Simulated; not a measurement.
**KBiF6: Field gradients at the nuclei**

The cell is an entry of the Crystallography Open Database (COD) whose atoms were relaxed with PBE, the cell held.

```cif
data_KBiF6
_symmetry_space_group_name_H-M 'Ia-3'
_symmetry_Int_Tables_number 206
_cell_length_a 10.3400
_cell_length_b 10.3400
_cell_length_c 10.3400
_cell_angle_alpha 90.000
_cell_angle_beta 90.000
_cell_angle_gamma 90.000
loop_
_atom_site_label
_atom_site_type_symbol
_atom_site_symmetry_multiplicity
_atom_site_Wyckoff_symbol
_atom_site_fract_x
_atom_site_fract_y
_atom_site_fract_z
K K 8 b 0.2500 0.2500 0.2500
Bi Bi 8 a 0.0000 0.0000 0.0000
F F 48 e 0.1113 0.1502 0.9409
```

One atom of each set is listed; the run and its k-mesh use a cell of 32 atoms with edges of 8.95, 8.95, 8.95 Å.

Computed with an electronic-structure code: DFT, r2SCAN, plane waves and PAW, scalar-relativistic, 500 eV cutoff, Γ-centred 4×4×4 k-points, Fermi–Dirac smearing 0.02 eV.

C_Q = eQV_zz/h, which is 24.18 MHz for Q = 1 b and V_zz = 10²¹ V/m²; η = (V_xx − V_yy)/V_zz.

⁴¹K: I = 3/2, Q = 73.40 mb; Bi-209: I = 9/2, Q = -516.0 mb. Nuclear quadrupole moments: year-2017 set (Pyykkö).

| site | atoms | first shell | V_zz (10²¹ V/m²) | η | C_Q (MHz) |
| --- | --- | --- | --- | --- | --- |
| K | 4 | 6 F at 2.65 Å | 2.52 | 0.00 | 4.47 |
| Bi | 4 | 6 F at 2.03 Å | -4.35 | 0.00 | 54.3 |
| F | 24 | 1 Bi at 2.03 Å; also 1 K at 2.65 Å | 18.40 | 0.04 | – |

An axis of threefold or higher order runs through K and Bi, so V_zz lies along it and η is zero. At F V_zz points along its bond to Bi (within 1°).

F has no stable isotope with a ground-state quadrupole moment in the table, so no C_Q is given.

The largest force is 0.5 eV/Å, so the atoms aren't at the calculated equilibrium and relaxing them would move these values. Spin–orbit coupling is left out, which by the program's warning shifts gradients at and beside Bi by some per cent, and by up to a factor of two. The database positions were far from equilibrium, so the relaxed structure may not be the compound's real one.

Cost: the run behind this (32 atoms in its input) took 2.3 min (wall time) on one thread of Arm Neoverse V2. Launch command: `dft run input.yaml --threads 1 --pin off --max-ram 3072MiB --backend cpu --events-out ev --progress --plain --runs-dir out`. The host was shared with other jobs. The program was a development build.
